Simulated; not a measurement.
Level of theory: DFT PBE, scalar-relativistic, plane waves, PAW, and for the lanthanide a 4f-in-core norm-conserving potential. All cells share a 660 eV cutoff and Γ-centred k meshes spaced at most about 0.3 Å⁻¹ (2π included). No spin polarisation in the final relaxations.

These are static total energies at zero pressure.

Two forms of PrBr3 were relaxed alike.

A.

```yaml
crystal:
  lattice:
    - [6.03757, 0.00000, 0.00000]
    - [0.00000, 6.03757, 0.00000]
    - [0.00000, 0.00000, 6.03757]
  atoms:
    - { symbol: Pr, position: [0.00000, 0.00000, 0.00000] }
    - { symbol: Pr, position: [0.50000, 0.50000, 0.50000] }
    - { symbol: Br, position: [0.25000, 0.00000, 0.50000] }
    - { symbol: Br, position: [0.50000, 0.75000, 0.00000] }
    - { symbol: Br, position: [0.75000, 0.00000, 0.50000] }
    - { symbol: Br, position: [0.50000, 0.25000, 0.00000] }
    - { symbol: Br, position: [0.00000, 0.50000, 0.75000] }
    - { symbol: Br, position: [0.00000, 0.50000, 0.25000] }
```

B.

```yaml
crystal:
  lattice:
    - [0.00000, 3.77262, 3.77262]
    - [3.77262, 0.00000, 3.77262]
    - [3.77262, 3.77262, 0.00000]
  atoms:
    - { symbol: Pr, position: [0.00000, 0.00000, 0.00000] }
    - { symbol: Br, position: [0.25000, 0.25000, 0.25000] }
    - { symbol: Br, position: [0.75000, 0.75000, 0.75000] }
    - { symbol: Br, position: [0.50000, 0.50000, 0.50000] }
```

Question: Which is lower in energy, and by how much?

Answer: B is lower, by 36 meV/atom. A has space group Pm-3n (No. 223), 27.5 Å³/atom and a gap of 0.77 eV on its mesh; B has the BiF3 (D0_3) type, space group Fm-3m (No. 225), 26.8 Å³/atom and a gap of 1.65 eV. Counting Br atoms around Pr (those within 1.25 times the shortest such distance or 1.15 times the sum of covalent radii, 1.27 where that leaves under three; a plus sign parts nearer from farther groups), A has Pr 12 and B has Pr 8+6. In A, Pr has 12 Br at 3.38 Å; Br is surrounded by 2 Br at 3.02 Å, 4 Pr at 3.38 Å and 8 Br at 3.70 Å. In B, Pr is surrounded by 8 Br at 3.27 Å and 6 Br at 3.77 Å; Br on a site of symmetry -43m is surrounded by 4 Br at 3.27 Å, 4 Pr at 3.27 Å and 6 Br at 3.77 Å; Br on a site of symmetry m-3m is surrounded by 8 Br at 3.27 Å and 6 Pr at 3.77 Å. Both come from invented guesses. A third cell relaxed alike, in Cc, lies 0.41 eV/atom below the lower of the two; the Fm-3m cell fell into it when its atoms were moved at random. The part of the Crystallography Open Database at hand lists PrBr3 in space group No. 176, which no cell shown has.

Kohn–Sham gaps at this level usually fall short of measured ones. Cells relaxed within their symmetry can be saddle points.

The lanthanide is trivalent by construction, without f bands, f moments or other valences.

Cost: 3 of the runs behind this (PBE cell relaxation; inputs of 4 to 8 atoms) took 22 s to 2 min of wall time each, on one thread of Intel Xeon at 2.7 GHz. Launch command: `dft run input.yaml --threads 1 --pin off --max-ram 2560MiB --backend cpu --events-out ev --progress --plain --runs-dir out`. The hosts were shared, so the times are rough. The program was a development build.
